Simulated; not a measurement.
Level of theory: DFT PBE, scalar-relativistic, plane waves, PAW. Settings: cutoff 420 eV, Γ-centred meshes spaced at most about 0.3 Å⁻¹, and about 0.25 Å⁻¹ or finer for metals (2π included), Gaussian smearing. No spin polarisation.

These are static total energies at zero pressure.

Question: Which of these relaxed structures of MgSi3N2 is the lowest in energy?
A.

```
CELL_PARAMETERS angstrom
0.00000 3.11893 6.06454
2.85032 0.00000 6.06454
2.85032 3.11893 0.00000
ATOMIC_POSITIONS crystal
Mg 0.00000 0.00000 0.00000
Si 0.31445 0.31445 0.68555
Si 0.68555 0.68555 0.31445
Si 0.50000 0.50000 0.50000
N 0.50000 0.00000 0.50000
N 0.00000 0.50000 0.00000
```

B.

```
CELL_PARAMETERS angstrom
5.21012 0.00000 0.00000
-2.60506 4.51210 0.00000
0.00000 0.00000 4.98852
ATOMIC_POSITIONS crystal
Mg 0.66667 0.33333 0.00000
Si 0.66667 0.33333 0.50000
Si 0.00000 0.00000 0.00000
Si 0.00000 0.00000 0.50000
N 0.33333 0.66667 0.11216
N 0.33333 0.66667 0.88784
```

C.

```
CELL_PARAMETERS angstrom
2.38857 1.37904 4.12958
-2.38857 1.37904 4.12958
0.00000 -2.75808 4.12958
ATOMIC_POSITIONS crystal
Mg 0.00000 0.00000 0.00000
Si 0.50000 0.50000 0.50000
Si 0.29690 0.29690 0.29690
Si 0.70310 0.70310 0.70310
N 0.83766 0.83766 0.83766
N 0.16234 0.16234 0.16234
```

Answer: A. The next of these, C, lies 0.44 eV/atom higher. Forms: A Fmmm; C R-3m; B P-6m2. A holds Si–Si units of three or more atoms (shortest 2.25 Å); C holds Si–Si units of three or more atoms (shortest 2.52 Å); B holds Si–Si chains (shortest 2.49 Å) and N–N pairs as short as in free N₂ molecules (shortest 1.12 Å). All come from invented guesses. Even the lowest of the cells shown lies +0.18 eV/atom against the elements.

Cells relaxed within their symmetry can be saddle points. Some structure types and database cells were kept out of the candidates from the start, so a known form may be missing.
